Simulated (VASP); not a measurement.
A run of VASP 6.6.1:

INCAR

```
ALGO     = Fast           # electronic algorithm
EDIFF    = 1E-4           # SCF threshold, eV
EDIFFG   = -0.08          # ionic threshold
ENCUT    = 520            # plane-wave cutoff, eV
GGA      = PE             # functional
IBRION   = 2              # ionic algorithm
ISIF     = 3              # what is computed and relaxed
ISMEAR   = 0              # smearing method
KPAR     = 2            
LASPH    = True           # aspherical terms in the spheres
LCHARG   = False          # write CHGCAR
LREAL    = False          # projectors in reciprocal space
LWAVE    = False          # write WAVECAR
NELM     = 60             # most SCF steps
NSW      = 24             # ionic steps
PREC     = Normal         # precision mode
SIGMA    = 0.15           # smearing width, eV
```

The input KPOINTS:

```
k-points
0
Gamma
  7 7 1
```

File POSCAR:

```
Ti2C
1.0
    2.6337234300      0.0000000000      0.0000000000
   -1.3168617200      2.2808714000      0.0000000000
    0.0000000000      0.0000000000     18.3535991300
Ti C
4 2
Direct
    0.3333333300      0.6666666700      0.0793711400
    0.6666666700      0.3333333300      0.7763605100
    0.6666666700      0.3333333300      0.9206288600
    0.3333333300      0.6666666700      0.2236394900
    0.3333333300      0.6666666700      0.8484585300
    0.6666666700      0.3333333300      0.1515414700
```

Potentials or basis: VASP PAW PBE potentials, release 64 (Ti_sv, C).

Run with:

```console
$ cat potpaw_PBE.64/Ti_sv/POTCAR potpaw_PBE.64/C/POTCAR > POTCAR
$ mpirun -np 2 vasp_std > vasp.out
```

Hardware: 2 MPI ranks on AMD EPYC 9R45 96-Core Processor (Zen 5) (shared host).

Q: How long does it take, and how much memory?

A: Wall time 3.4 min on 2 MPI ranks on AMD EPYC 9R45 96-Core Processor (Zen 5) (shared host), peak memory 0.16 GiB a rank. Counts: scf iterations 396, k points 8, ion steps 16.
